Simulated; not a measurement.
# Ionic part of the dielectric constant of Mg2ZnO3, mode by mode

Theory: DFT PBE, scalar-relativistic, plane waves, PAW. Plane waves to 420 eV; Γ-centred k mesh 12×12×4; fixed occupations. No spin polarisation. Phonons by linear response, acoustic sum rule imposed.

Space group P3m1 (No. 156), trigonal, a = 3.266 Å, c = 7.962 Å. Around Mg on its first site lie 4 O at 1.99–2.00 Å; Mg on its second site has 4 O at 1.99–2.00 Å; Zn has 4 O at 2.00–2.01 Å; around O on its first site lie 1 Mg at 1.99 Å and 3 Zn at 2.01 Å; O on its second site is surrounded by 4 Mg at 2.00 Å; O on its third site has 3 Mg at 1.99 Å and 1 Zn at 2.00 Å.

It was reached by relaxing an invented guess, and it needn't be the stable form of this composition.

The primitive cell has V = 73.56 Å³ and ε∞,xx = 3.612. Each polar mode adds Δε = (4.92064×10⁷/V)·S/ν² along x, with S its oscillator strength in e²/amu, ν in cm⁻¹ and V in Å³.

**Question.** From these modes, find each Δε and ε0,xx.
```csv
ν (cm⁻¹),S_xx (e²/amu)
96.63,0.00068
361.79,0.4039
478.61,0.3252
501.31,0.3156
```

**Answer.**
| ν (cm⁻¹) | Δε |
| --- | --- |
| 96.63 | 0.05 |
| 361.79 | 2.06 |
| 478.61 | 0.95 |
| 501.31 | 0.84 |

The sum is 3.90, so ε0,xx = 7.51; the run's tensor has 7.51.

**Question.** Where do the longitudinal modes lie for a wave vector along x?

**Answer.** At 96.93, 400.69, 489.93, 635.80 cm⁻¹. The Lyddane–Sachs–Teller product Π(ν_LO/ν_TO)² = 2.08 agrees with ε0/ε∞ = 2.08.

The PBE phonon run behind this needed 6.4 min on one thread of Intel Xeon 6975P-C (Granite Rapids), with a peak memory of 1.7 GiB. The command was `dft run input.yaml --threads 1 --pin off --max-ram 2560MiB --backend cpu --events-out ev --progress --plain --runs-dir out`. The host was shared with other jobs. The program was a development build.
